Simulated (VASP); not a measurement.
## TbS: single point with LDA+U

TbS:

```
Tb S
1.0
     0.00000    3.02980    3.02980
     3.02980    0.00000    3.02980
     3.02980    3.02980    0.00000
Tb S
1 1
Direct
  0.00000 0.00000 0.00000
  0.25000 0.25000 0.25000
```

The cell comes from a database or a generator and needn't be the stable form of this composition.

| Property | Result |
| --- | --- |
| Program | VASP 6.6.1 |
| Task | single point |
| Functional | LDA |
| Potentials or basis | VASP PAW PBE potentials, release 64 (Tb, S) |
| Cutoff | 520 eV |
| k mesh | 5 × 5 × 5 |
| Occupations | gaussian, width 0.05 eV |
| Spin | collinear spin, random start |
| Starting moments | [-5.48, 0.0] μB |
| Hubbard terms | Tb f U = 4 eV |

- Pressure: -1.1 GPa
- Band gap on the k mesh: none (metal or under the smearing width)
- Net moment: -6.19 μB per cell
- Site moments: Tb -5.94; S +0.03 μB
- Valence electrons inside the program's atomic spheres: Tb 16.25; S 3.76

Levels at points of the mesh, in eV from the Fermi level:
Spin up:
```csv
k point,band 6,band 7,band 8,band 9,band 10,band 11,band 12,band 13
"(0.00, 0.00, 0.00)",-4.77,-4.77,-4.77,-3.54,-0.12,0.23,0.23,0.23
```
Spin down:
```csv
k point,band 13,band 14,band 15,band 16,band 17,band 18,band 19,band 20
"(0.00, 0.00, 0.00)",-4.83,-4.83,-4.83,-0.44,1.01,1.01,4.50,4.50
```

Eigenvalues of the final occupation matrices:
```
    site  spin  trace                         eigenvalues
site 1 f     1   1.05  0.01 0.01 0.01 0.02 0.02 0.02 0.97
site 1 f     2   6.94  0.99 0.99 0.99 0.99 0.99 0.99 0.99
```

Wall time 80 s on 1 thread of Intel(R) Xeon(R) Platinum 8175M CPU @ 2.50GHz (Skylake/Cascade Lake), with other jobs on the host, peak memory 0.18 GiB.

Caveat: the magnetic or orbital state may not be the lowest; the PAW data sets were made with another functional, which shifts forces and pressure a little; spin-orbit coupling is left out, which moves the levels of the heavy elements. The state reached can hang on the start; a lower one may exist.
